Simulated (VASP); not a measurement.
Si:

```xyz
1
Lattice="1.6308 0.9415 2.1059 -1.6308 0.9415 2.1059 0.0000 -1.8831 2.1059" Properties=species:S:1:pos:R:3 pbc="T T T"
Si    0.0000    0.0000    0.0000
```

The cell was built by a generator and needn't be a form met in nature.

```yaml
Program: VASP 6.6.1
Task: relaxation of cell and atoms
Functional: PBEsol
Potentials_or_basis: VASP PAW PBE potentials, release 64 (Si)
Cutoff: 600 eV
k_mesh: 6 × 6 × 6
Occupations: gaussian, width 0.1 eV
Spin: no spin polarisation
```

At the start: pressure -15.2 GPa; volume 19.40 Å³/atom.

Question: Where does the relaxation end?

Answer: Over 4 steps the energy falls by 311.0 meV/atom and the volume is 14.58 Å³/atom (-24.9 %); space group R-3m (No. 166, to 0.05 Å).

The path:
```csv
step,energy change (eV),largest force (eV/Å),pressure (GPa),volume (Å³)
1,0.0000,0.0000,-15.18,19.40
2,-0.3104,0.0000,-0.56,14.67
3,-0.3105,0.0000,-0.16,14.62
4,-0.3110,0.0000,-0.23,14.58
```

Final structure:
```
Si
1.0
     1.50240    0.86741    1.86448
    -1.50240    0.86741    1.86448
     0.00000   -1.73482    1.86448
Si
1
Direct
  0.00000 0.00000 0.00000
```

Caveat: the k mesh is coarse (spacing up to 0.41 Å⁻¹), so the values aren't converged; the volume moved by over 15 % at a fixed basis, so the end points are rough; the PAW data sets were made with another functional, which shifts forces and pressure a little.

Run time: the PBEsol cell relaxation behind this took 4.5 s on one MPI rank of Intel Xeon Platinum 8488C (Sapphire Rapids). The command was `mpirun -np 1 vasp_std > vasp.out`. The host was shared with other jobs, which can slow a run.
